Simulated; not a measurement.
input.yaml

```yaml
crystal:
  lattice:
    - [14.0, 0.0, 0.0]
    - [0.0, 14.4, 0.0]
    - [0.0, 0.0, 14.8]
  atoms:
    - { symbol: Cr, position: [0.5, 0.5, 0.5], spin: 6.0 }
  symmetry: { detect: false, time_reversal: true }
hamiltonian:
  xc: r2scan
  pseudopotentials:
    kind: paw
    paw:
      Cr: "pseudopotentials/Cr.paw"
basis:
  ecutwfc: 500
  fft_grid_basis: typed
kpoints:
  mp_grid: { grid: [1, 1, 1], shift: [0, 0, 0] }
magnetization:
  spin_polarized: true
scf:
  occupations: { method: fermi_dirac, width: 0.01 }
```

and its output:

```
Engine: dft, aarch64-unknown-linux-gnu
Pseudopotentials: kind: paw
Pseudopotential: Cr, paw, valence charge 14, recommended cutoff 500 eV (meta_gga) 
Functional definition: r2SCAN
  parameter k0 = 0.174
  parameter k1 = 0.065
  parameter a1 = 4.9479
  exchange = r2scan_x(k0 = k0, k1 = k1, a1 = a1)
  correlation = r2scan_c
Crystal: 1 atoms, lattice volume = 2983.680 Å³
Basis set: ecut = 500 eV, 75747 PW (Γ), exchange–correlation on 432×432×432 points (64 copies of the dense FFT grid, shifted against one another)
Bands: 14, of which v1, the nominal top of the filled ones, is band 7 counted from 1 (6 counted from 0)
Symmetry: 1 space group operations
k-points: 1
Non-local potential: Cr, projectors of the file, l = 0: 3, l = 1: 2, l = 2: 3, l = 3: 1
PAW form: soft (Blöchl's): semilocal exchange-correlation on the pseudo side does not see the compensation charge
PAW frozen core: Cr, regenerated for the run's functional (the file was generated under x = pbe(κ = 0.804, μ = 0.2195149727645171), c = pbe(β = 0.06672455060314922))
PAW one-centre angular grid: Cr, 590 points (default); XC on 160 Gauss nodes
Initial density: superposition of atomic densities (neutral atoms: chi_scale 0, normalization atom)
Starting moments: Σ|m| = 6 μB on 1 of 1 site
Initial wavefunctions: pseudopotential atomic-orbital guess
Functional: x = r2scan, c = r2scan; τ floored in thin density (d = 2e-4 eV/Å³)
iter 1 solved again at ethr=2.96e-3 eV; its pass at ethr=3.10e-3 eV (dr2=4.15e-1 eV) is discarded
SCF iter   1: F=—  HF=-3379.338782 eV  |F-HF|=—  |Δ(HF+E_count)|=         —  Δρ=3.33e-3 (↑3.33e-3 ↓1.82e-4)  dr2=3.71e-1  dr2_τ=3.64e-3  dr2_m=8.08e-2  M=6.000 μB ∫|m|=6.005 μB  β_m=1.00  ethr=2.96e-3  ⟨swp⟩=1.5  Hψ=254  notcnv=0
Mixer restart at iter 1: flushing history
spin=Collinear: Resta preconditioning applied to the charge; magnetization (m = ρ↑ − ρ↓) channel mixes plain (no charge-response kernel on spin).
SCF iter   2: F=—  HF=-3379.158646 eV  |F-HF|=—  |Δ(HF+E_count)|=   1.80e-1  Δρ=9.30e-4 (↑5.65e-4 ↓9.30e-4)  dr2=3.97e-2  dr2_τ=8.63e-4  dr2_m=1.25e-2  M=6.000 μB ∫|m|=6.005 μB  β_m=1.00  ethr=2.65e-3  ⟨swp⟩=4.0  Hψ=86  notcnv=0  defer=3  κ⁻¹=1.0e0(r=1)
SCF iter   3: F=—  HF=-3379.211057 eV  |F-HF|=—  |Δ(HF+E_count)|=         —  Δρ=4.09e-4 (↑4.09e-4 ↓2.34e-4)  dr2=6.13e-3  dr2_τ=1.93e-4  dr2_m=1.46e-3  M=6.000 μB ∫|m|=6.005 μB  β_m=1.00  ethr=2.83e-4  ⟨swp⟩=5.0  Hψ=68  notcnv=0  defer=3  κ⁻¹=1.0e0(r=1)
SCF iter   4: F=—  HF=-3379.221897 eV  |F-HF|=—  |Δ(HF+E_count)|=   1.08e-2  Δρ=1.45e-4 (↑1.45e-4 ↓1.45e-4)  dr2=2.78e-3  dr2_τ=7.48e-5  dr2_m=6.49e-6  M=6.000 μB ∫|m|=6.005 μB  β_m=1.00  ethr=4.38e-5  ⟨swp⟩=5.0  Hψ=77  notcnv=0  defer=3  κ⁻¹=3.8e-3(r=2)
SCF iter   5: F=—  HF=-3379.226404 eV  |F-HF|=—  |Δ(HF+E_count)|=   4.51e-3  Δρ=6.13e-5 (↑2.15e-5 ↓6.13e-5)  dr2=1.48e-4  dr2_τ=1.14e-5  dr2_m=2.79e-5  M=6.000 μB ∫|m|=6.005 μB  β_m=1.00  ethr=1.98e-5  ⟨swp⟩=6.0  Hψ=80  notcnv=0  defer=3  κ⁻¹=4.9e-4(r=3)
SCF iter   6: F=—  HF=-3379.226889 eV  |F-HF|=—  |Δ(HF+E_count)|=   4.85e-4  Δρ=8.94e-6 (↑8.94e-6 ↓7.00e-6)  dr2=7.60e-6  dr2_τ=1.14e-7  dr2_m=5.05e-8  M=6.000 μB ∫|m|=6.005 μB  β_m=1.00  ethr=1.06e-6  ⟨swp⟩=7.0  Hψ=98  notcnv=0  defer=3  κ⁻¹=1.7e-5(r=4)
SCF iter   7: F=—  HF=-3379.226937 eV  |F-HF|=—  |Δ(HF+E_count)|=   4.78e-5  Δρ=4.50e-6 (↑4.50e-6 ↓4.16e-6)  dr2=2.14e-6  dr2_τ=4.71e-8  dr2_m=1.06e-8  M=6.000 μB ∫|m|=6.005 μB  β_m=1.00  ethr=5.43e-8  ⟨swp⟩=5.0  Hψ=69  notcnv=0  defer=3  κ⁻¹=1.2e-6(r=5)
SCF iter   8: F=—  HF=-3379.227056 eV  |F-HF|=—  |Δ(HF+E_count)|=   1.19e-4  Δρ=1.69e-6 (↑1.69e-6 ↓9.22e-7)  dr2=1.46e-7  dr2_τ=6.24e-9  dr2_m=3.00e-8  M=6.000 μB ∫|m|=6.005 μB  β_m=1.00  ethr=1.53e-8  ⟨swp⟩=5.0  Hψ=72  notcnv=0  defer=3  κ⁻¹=8.9e-8(r=6)
SCF iter   9: F=—  HF=-3379.227053 eV  |F-HF|=—  |Δ(HF+E_count)|=   2.97e-6  Δρ=5.56e-7 (↑5.56e-7 ↓4.23e-7)  dr2=5.42e-9  dr2_τ=1.24e-9  dr2_m=2.14e-10  M=6.000 μB ∫|m|=6.005 μB  β_m=1.00  ethr=1.04e-9  ⟨swp⟩=4.0  Hψ=68  notcnv=0  defer=3  κ⁻¹=2.3e-9(r=7)
iter 10 met the thresholds in force, and the SCF goes on: an eigenvalue changes by 60.82 meV, over its tolerance of 10.00 meV (output.eigenvalues, Limitations)
SCF iter  10: F=-3379.227052 eV  HF=-3379.227051 eV  |F-HF|=9.98e-7  |Δ(HF+E_count)|=   2.25e-6  Δρ=2.09e-7 (↑1.42e-7 ↓2.09e-7)  dr2=9.49e-10  dr2_τ=2.92e-10  dr2_m=5.70e-11  M=6.000 μB ∫|m|=6.005 μB  β_m=1.00  ethr=3.87e-11  ⟨swp⟩=1.0  Hψ=95  notcnv=0  κ⁻¹=1.4e-9(r=8)
iter 11 met the thresholds in force, and the SCF goes on: an eigenvalue changes by 26.21 meV, over its tolerance of 10.00 meV (output.eigenvalues, Limitations)
SCF iter  11: F=-3379.227052 eV  HF=-3379.227052 eV  |F-HF|=3.27e-9  |Δ(HF+E_count)|=   9.99e-7  Δρ=6.11e-8 (↑6.11e-8 ↓5.87e-8)  dr2=8.58e-11  dr2_τ=2.30e-11  dr2_m=2.12e-12  M=6.000 μB ∫|m|=6.005 μB  β_m=1.00  ethr=6.78e-12  ⟨swp⟩=1.0  Hψ=106  notcnv=0
Mixer restart at iter 11: flushing history
SCF iter  12: F=-3379.227052 eV  HF=-3379.227052 eV  |F-HF|=3.55e-11  |Δ(HF+E_count)|=   3.42e-9  Δρ=4.53e-8 (↑4.53e-8 ↓7.61e-9)  dr2=4.93e-11  dr2_τ=6.47e-13  dr2_m=1.83e-11  M=6.000 μB ∫|m|=6.005 μB  ethr=1.00e-12  ⟨swp⟩=1.0  Hψ=101  notcnv=0
SCF 1 converged in 12 iterations: F = -3379.227052 eV  dr2 = 4.93e-11
iteration 12: the least curvature of the free energy that was read at this close is 0.550 (0.751 in the run's own bands): not negative
this state was not tested for a lower state beside it, because the mixer in use, unlike msr1, does not test its closes by its own steps (another_mixer; see scf.mixing.algorithm and scf.lower_state_search)
SCF converged after 12 iterations
an eigenvalue changed by more than its tolerance at an iteration that met the thresholds in force, so the SCF went on 2 times, its first undamped step at iteration 11: the last check found none over its tolerance
Magnetization: 6.0000 μB (10.0000 up, 4.0000 down)
Absolute magnetization: 6.0048 μB (∫|ρ↑−ρ↓|, with the PAW one-centre terms)
Spin contamination: 0.0001 ħ² per cell (⟨S²⟩ above its minimum at these occupations)
Per-site moments (μB) at R_I (Å): [(5.999930605155054, 5.775)]
Free energy (F): -3379.227052 eV
Harris-Foulkes:  -3379.227052 eV  (|F-HF|=3.55e-11)
Internal energy: -3379.227052 eV  (E = F + TS)
E sigma→0 (E₀):  -3379.227052 eV
Fermi energy:    -2.361034 eV
--- Per-component energies (eV) ---
  E_band       = -443.731024
  E_kinetic    = 345.747808
  E_local      = -3950.636852  (includes V_loc(G=0)·N_el)
  E_nonlocal   = 93.882073
  E_hartree    = 1758.040096
  E_xc         = -132.432691
  E_vxc        = -195.792378  (∫ρ·V_xc dr)
  E_paw        = -1215.653693  (= ΣΔE_a)
  E_vpaw       = -267.994597  (= ΣTr[D̂ρ^β])
  E_aug_tail   = 0.000231  (compensation charges beyond the density's cutoff)
  E_vtau       = 14.983039  (kinetic-family band-sum trace: ∫τ·v_τ [+ j·A + Jᵃ·Aᵃ] dr)
  E_ewald      = -277.901696
  E_core_change = -0.272327  (= ΣΔE_core)
  E_smearing   = -0.000000  (= −TS)
  E_closure    = 0.000000  (closes the sum)
  Σ components = -3379.227052   (vs F -3379.227052, Δ=0.00e0)
--- Band table (eV) ---
  k-point 0 ↑: bands = ["-77.6428", "-47.9278", "-47.9278", "-47.9278", "-4.6150", "-3.7729", "-3.7729", "-3.7729", "-3.7729", "-3.7729", "-0.9552", "-0.9543", "-0.9532", "0.0613"]
  k-point 0 ↓: bands = ["-72.0385", "-42.2622", "-42.2622", "-42.2622", "-0.6864", "0.2477", "0.6452", "0.6733", "0.7040", "0.7939", "0.8391", "1.1584", "1.2315", "1.2430"]
```

Launched by

```sh
dft run input.yaml --threads 4 --pin off --max-ram 8192MiB --backend cpu --events-out ev --progress --plain --runs-dir out
```

On 4 threads of Arm Neoverse V2 (shared host) this took about 430 s of wall time and 1700 s of CPU time, with 5.8 GiB at the peak.
